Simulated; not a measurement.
# ZrS2: the cost of one run

Method: reference: DFT, r2SCAN, plane waves, PAW.

4 further runs of the same task are left out: 2 for a known fault of the program, 2 that didn't finish.

### Step 1. The structure to begin with

It takes space group Fm-3m (No. 225, cubic). Conventional cell: a = 6.257 Å, b = 6.257 Å, c = 6.257 Å, α = 90.00°, β = 90.00°, γ = 90.00°. Around Zr (site symmetry m-3m) lie 8 S at 2.71 Å. S (site symmetry -43m) is surrounded by 4 Zr at 2.71 Å.

Structure file:

```cif
data_structure
_symmetry_space_group_name_H-M 'Fm-3m'
_symmetry_Int_Tables_number 225
_cell_length_a 6.2567
_cell_length_b 6.2567
_cell_length_c 6.2567
_cell_angle_alpha 90.000
_cell_angle_beta 90.000
_cell_angle_gamma 90.000
_cell_volume 244.93
loop_
_atom_site_label
_atom_site_type_symbol
_atom_site_symmetry_multiplicity
_atom_site_Wyckoff_symbol
_atom_site_fract_x
_atom_site_fract_y
_atom_site_fract_z
_atom_site_occupancy
Zr1 Zr 4 a 0.00000 0.00000 0.00000 1
S1 S 8 c 0.25000 0.75000 0.75000 1
```

### Step 2. Reference

Contents of input.yaml:

```yaml
crystal:
  lattice:
    - [0.0, 3.1283643895, 3.1283643895]
    - [3.1283643895, 0.0, 3.1283643895]
    - [3.1283643895, 3.1283643895, 0.0]
  atoms:
    - { symbol: Zr, position: [0.0, 0.0, 0.0] }
    - { symbol: S, position: [0.25, 0.25, 0.25] }
    - { symbol: S, position: [0.75, 0.75, 0.75] }
kpoints:
  mp_grid: { grid: [6, 6, 6] }
hamiltonian:
  xc: r2scan
scf:
  occupations: { method: fermi_dirac, width: 0.02 }
  n_extra_bands: 4
output:
  forces: true
  stress: true
  eigenvalues: true
```

On the command line:

```console
$ dft run input.yaml --threads 4 --pin off --max-ram 3686MiB --backend cpu --events-out ev --progress --plain --runs-dir out
```

What time and memory should one allow on 4 threads of an Arm CPU, shared host?

About 1.4 s, with a peak of 0.53 GiB.
